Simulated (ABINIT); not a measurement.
A run of ABINIT 10.8.3 (patched build) is set up as follows.

The input run.abi:

```
ndtset 7
getwfk -1
scalecart1 3*0.9795861087
scalecart2 3*0.9864848297
scalecart3 3*0.9932883884
scalecart4 3*1.0000000000
scalecart5 3*1.0066227096
scalecart6 3*1.0131594038
scalecart7 3*1.0196128224

pp_dirpath "./"
pseudos "Ti.GGA_PBE-JTH.xml, Se.GGA_PBE-JTH.xml"

acell 3.6854 3.6854 4.89586 Angstrom
rprim
     1.0000000000     0.0000000000     0.0000000000
     0.0000000000     1.0000000000     0.0000000000
     0.0000000000     0.0000000000     1.0000000000
ntypat 2
znucl 22 34
natom 3
typat 1 2 2
xred
     0.0000000000     0.0000000000     0.0000000000
     0.0000000000     0.0000000000     0.5000000000
     0.5000000000     0.5000000000     0.0000000000

ecut 15.0
pawecutdg 30.0
pawxcdev 0

kptopt 1
ngkpt 7 7 6
nshiftk 1
shiftk 0.0 0.0 0.0

ixc 11

nband 16
occopt 3
tsmear 0.00183747

nstep 100
tolvrs 1.0e-9

iomode 3
prtwf 1
prtden 0
prteig 0
prtebands 0
enunit 2
```

Potentials or basis: JTH PAW PBE v2.0.

The run is started by

```console
$ abinit run.abi > log 2>&1
```

Problem. What does it give for the pressure derivative of the bulk modulus?

Solution. 4.4 (rough: it moves with the points fitted).

Problem. Predict the bulk modulus at fixed shape and positions.

Solution. 79 GPa.

Energy against volume, from the lowest point:
```tsv
volume (Å³/atom)	energy (meV/atom)
20.836	22.88
21.279	10.03
21.722	2.56
22.165	0.00
22.609	1.89
23.052	7.72
23.495	17.03
```

Caveat: pressures at fixed basis lie under the slope of the energies; the cell was scaled at fixed shape and fractional positions, which overstates the stiffness of a crystal with free parameters, most of all of layers and chains.

Time and hardware: the PBE equation of state behind this (3 atoms in its input) needed 3.2 min (wall time) on one thread of Arm Neoverse V1. The host was shared with other jobs.
